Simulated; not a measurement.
Competing defect configurations in rocksalt LiF, charge +1

Calculated with an electronic-structure code (density functional theory, PAW, plane waves); no spin–orbit coupling unless a column names it. Supercell F32Li30Ge, charge +1, a = 8.015 Å, b = 8.015 Å, c = 8.015 Å, α = 90.00°, β = 90.00°, γ = 90.00°, the single k point (¼, ¼, ¼) without its symmetry partners. All starts hold the same atoms, so total energies compare directly. Each was relaxed with PBEsol in a fixed cell; other functionals are single points on PBEsol atoms.

Starts (places in fractions of the cell):
- start 1: Ge started on a Li site and a Li vacancy, 4.01 Å apart on the ideal sites at (0.500, 0.500, 0.500; 0.000, 0.500, 0.500)
- start 2: Ge started on a Li site and a Li vacancy, 2.83 Å apart on the ideal sites at (0.500, 0.500, 0.500; 0.250, 0.250, 0.500)
- start 3: Ge started on a Li site and a Li vacancy, 4.91 Å apart on the ideal sites at (0.500, 0.500, 0.500; 0.250, 0.250, 0.000)
- start 4: Ge started on a Li site and a Li vacancy, 6.94 Å apart on the ideal sites at (0.500, 0.500, 0.500; 0.000, 0.000, 0.000)

Question: Which start is likely to end lowest, and by about how much?

Answer: PBEsol: start 1, by 0.04 eV over the next; r²SCAN: start 1, by 0.02 eV over the next.

| start | PBEsol energy above the lowest (eV) | r²SCAN energy above the lowest (eV) | moment (μB; PBEsol, r²SCAN) | nearest atoms at the end (Å) |
| --- | --- | --- | --- | --- |
| start 1 | 0.00 | 0.00 | 1.0; 1.0 | F 1.95, F 1.95, F 1.99, F 1.99 |
| start 2 | 0.04 | 0.02 | 1.0; 1.0 | F 1.94, F 1.94, F 1.99, F 1.99 |
| start 3 | 0.33 | 0.33 | 1.0; 1.0 | F 1.97, F 1.97, F 1.98, F 1.98 |
| start 4 | 0.42 | 0.43 | 1.0; 1.0 | F 1.98, F 1.98, F 1.98, F 1.98 |

The functionals agree on the lowest. The two lowest structures lie within 0.02 eV by r²SCAN, inside the errors of such a cell. In start 1 the two lie half a cell apart, so each meets a partner on both sides. By r²SCAN, against the pair started farthest apart (start 4), the nearest (start 2) lies 0.40 eV lower, and the lowest (start 1) binds by 0.43 eV; the far pair isn't yet free of its partner and images.

Nearest atoms count from the first placed atom, else from the first vacant site. Each end is a point of small forces, not tested as a minimum, and a lower structure may exist that no start reached.

Run times: 8 timed runs behind this (inputs of 63 atoms) needed 4.9 to 15 s of wall time each (median 5.4 s), on one NVIDIA GB300 GPU, with 8 threads of Arm Neoverse V2. For example: r2SCAN single point (4 runs), 5 to 8.7 s each; PBEsol relaxation (3 runs), 4.9 to 15 s each. Launch command: `dft run in.yaml --threads 8 --pin off --max-ram 118750MiB --runs-dir r --events-out ev --progress --plain --backend cuda --devices 0,`. Each time covers all that its run computed. The hosts were shared, and the program was a development build.
